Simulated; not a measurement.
This log comes from an electronic-structure code, run on a free-standing 1T monolayer of ZrSe2. The cell was relaxed with r2SCAN and then strained (uniaxial +3.0 % along x, other directions held), with the atoms relaxed again with r2SCAN; k points keep the names of the unstrained zone.

The cell given to it:
```
CELL_PARAMETERS angstrom
3.92563 0.00000 0.00000
-1.96282 3.30068 0.00000
0.00000 0.00000 30.81404
ATOMIC_POSITIONS crystal
Zr 0.00000 0.00000 0.29207
Se 0.33538 0.67075 0.34185
Se 0.66462 0.32925 0.24230
```
The sheet repeats along a and b alone.

The output, standing remarks left out:
```
scf.n_extra_bands = 8 over 44 filled bands (N_el = 44.0): the run solves 52 bands
Crystal: 3 atoms, lattice volume = 399.265 Å³
Basis set: ecut = 500 eV, 10019 PW (Γ)
Bands: 52, of which v1, the nominal top of the filled ones, is band 44 counted from 1 (43 counted from 0)
Symmetry: 4 space group operations + 4 with time reversal
Magnetic group: BNS 12.59 (UNI 66)
k-points: 43 of 144
preconditioner: auto → Resta (q_TF=auto, 1.889 Å⁻¹)  ε∞=1.8  [insulator: Δε(μ)=1.647 eV  σ=0.020 eV  ℏωp=7.4 eV]
SCF 1 converged in 8 iterations: F = -15144.343230 eV  dr2 = 5.33e-8
NSCF: frozen V_eff on 3 k-points
WARN: The output density's exchange-correlation potential varies sharply where the density is thin. Do not read a vacuum level from v_tot or v_xc, or from such a field of the output density. […]
SCF converged after 8 iterations
Free energy (F): -15144.343230 eV
Fermi energy:    -5.532442 eV
--- Per-component energies (eV) ---
  E_band       = -1565.958789
  E_kinetic    = 568.239560
  E_local      = -88120.467411
  E_nonlocal   = -1113.716203
  E_hartree    = 43582.685603
  E_xc         = -352.862682
  E_vxc        = -423.151178
  E_paw        = -6808.307888
  E_vpaw       = 334.842375
  E_vtau       = 22.957963
  E_ewald      = 37103.746619
  E_core_change = -3.660420
--- Forces (eV/Å), atoms counted from 1 ---
  atom   1  Zr      0.00000      0.00000      0.00000
  atom   2  Se      0.00000      0.00348      0.00527
  atom   3  Se      0.00000    -0.00348    -0.00527
--- 2D stress c σ (N/m, compression-positive) ---
       -1.934358       0.000000       0.000000
        0.000000      -0.385768       0.000000
        0.000000       0.000000       0.000000
  P = ½ c Tr σ = -1.1601 N/m
--- Band table (eV; the first three rows and the last of 43) ---
  k-point 0: bands = […, -8.6570, -8.6570, -7.0374, -7.0374, -6.2710, -6.2710, -5.9675, -5.9675, -4.7314, -4.7314, -4.5618, -4.5618, -3.8043, -3.8043, …]
  k-point 1: bands = […, -8.7637, -8.7637, -6.9265, -6.9265, -6.5469, -6.5469, -6.3676, -6.3676, -4.4966, -4.4966, -4.4649, -4.4649, -3.6878, -3.6878, …]
  k-point 2: bands = […, -8.7141, -8.7141, -7.5635, -7.5635, -6.8814, -6.8814, -6.5316, -6.5316, -4.5493, -4.5493, -3.9925, -3.9925, -3.4343, -3.4343, …]
  k-point 42: bands = […, -8.7368, -8.7368, -8.3050, -8.3050, -8.2101, -8.2101, -7.3422, -7.3422, -4.0369, -4.0369, -3.4996, -3.4996, -3.2801, -3.2801, …]
```

The file bands.tsv (bands near the Fermi energy, numbered from 0, rounded):
```tsv
# k_distance	band_34	band_35	band_36	band_37	band_38	band_39	band_40	band_41	band_42	band_43	band_44	band_45	band_46	band_47	band_48	band_49	band_50	band_51
# fermi_ev = -5.532442
# [0, 0, 0] at k_distance = 0.000000
# [0.5, 0, 0] at k_distance = 0.931088
# [0.3333333333, 0.3333333333, 0] at k_distance = 1.476654
# levels_relative_to = fermi_ev
0.000	-3.327	-3.327	-3.125	-3.125	-1.505	-1.505	-0.739	-0.739	-0.435	-0.435	0.801	0.801	0.971	0.971	1.728	1.728	4.287	4.287
0.931	-3.604	-3.604	-3.028	-3.028	-2.830	-2.830	-1.995	-1.995	-1.575	-1.575	0.455	0.455	2.201	2.201	2.603	2.603	4.516	4.516
1.477	-3.911	-3.911	-3.846	-3.846	-2.603	-2.603	-2.489	-2.489	-2.343	-2.343	1.526	1.526	2.209	2.209	2.341	2.341	4.080	4.080
```
In order the rows are Γ, M, K.

Task: Write the input file that gave this output.

Result:
```yaml
crystal:
  # lattice and atoms as above
  periodic: [true, true, false]
kpoints:
  mp_grid: { grid: [12, 12, 1] }
  band_path:
    path: [[0.0, 0.0, 0.0], [0.5, 0.0, 0.0], [0.3333333333, 0.3333333333, 0.0]]
    npoints: 1
hamiltonian:
  xc: r2scan
scf:
  occupations: { method: fermi_dirac, width: 0.02 }
  n_extra_bands: 8
magnetization:
  noncollinear: true
  spin_orbit: true
output:
  forces: true
  stress: true
  eigenvalues: true
```
The term E_vtau belongs to a meta-GGA, which reads the kinetic-energy density. There is no exchange loop, so no exact exchange. Each band holds one electron and the count is doubled, so the run is non-collinear with spin-orbit coupling. A stress in N/m and a mesh with one point along c mark a sheet. A single point prints forces and stress when the output block asks for them. The lines shown narrow the functional down without fixing it; this is the one that was run. Keys that only write grids to files are left aside. This is the file that was run, less any keys that only write grids; thresholds and some counts can't be read off the log exactly.

It took 18 s on 1 × NVIDIA H100 80GB HBM3 with 2 threads of AMD EPYC 7R13 Processor (Zen 3), on a shared host, load about 1.3 per core; peak host memory 2.7 GiB.

Values at 0 K without nuclear motion; no magnetic order is allowed, and the phase may be a hypothetical one.
